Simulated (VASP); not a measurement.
Input of a VASP 6.6.1 run:

run.py

```python
from ase import Atoms
from ase.calculators.vasp import Vasp
from ase.dft.bandgap import bandgap

atoms = Atoms(
    ['Si', 'S', 'S'],
    cell=[[4.43513269, 0.0, 0.0], [-2.21756634, 3.84093758, 0.0], [0.0, 0.0, 4.91546572]],
    scaled_positions=[[0.0, 0.0, 0.17403058], [0.66666667, 0.33333333, 0.57993016], [0.66666667, 0.33333333, 0.05369718]],
    pbc=True,
)
calc = Vasp(
    directory='calc',
    xc='hf',
    pp='PBE',
    setups='recommended',
    prec='Accurate',
    encut=520,
    ediff=1e-06,
    ismear=0,
    sigma=0.1,
    lreal=False,
    lasph=True,
    nelm=80,
    algo='Normal',
    isif=2,
    lwave=False,
    lcharg=False,
    precfock='Fast',
    kpts=[5, 5, 4],
    gamma=True,
    nbands=15,
)
atoms.calc = calc

print('energy (eV):', atoms.get_potential_energy())
print('free energy (eV):', atoms.get_potential_energy(force_consistent=True))
print('forces (eV/A):')
print(atoms.get_forces())
print('stress (eV/A^3, Voigt):', atoms.get_stress())
print('Fermi level (eV):', calc.get_fermi_level())
gap, top, bottom = bandgap(calc)
print('band gap (eV):', gap, 'from (spin, k, band)', top, 'to', bottom)
```

Potentials or basis: VASP PAW PBE potentials, release 64 (Si, S).

Command:

```bash
$ python run.py
```

Predict the band gap on the k mesh.

4.99 eV, indirect (least direct gap 6.31 eV).

Predict the pressure.

-2.2 GPa.

Estimate the largest force.

3.769 eV/Å.

Forces in eV/Å, atoms in the order of the input:
```
Si   0.000  0.000  0.966
S    0.000  0.000  2.803
S    0.000  0.000 -3.769
```

Caveat: the PAW data sets were made with another functional, which shifts forces and pressure a little; an odd mesh through Γ misses points on the zone boundary, where band edges often lie.

The HF single point behind this (3 atoms in its input) needed 11 min (wall time) on one MPI rank of AMD EPYC 9R45 (Zen 5). The host was shared with other jobs, which can slow a run.
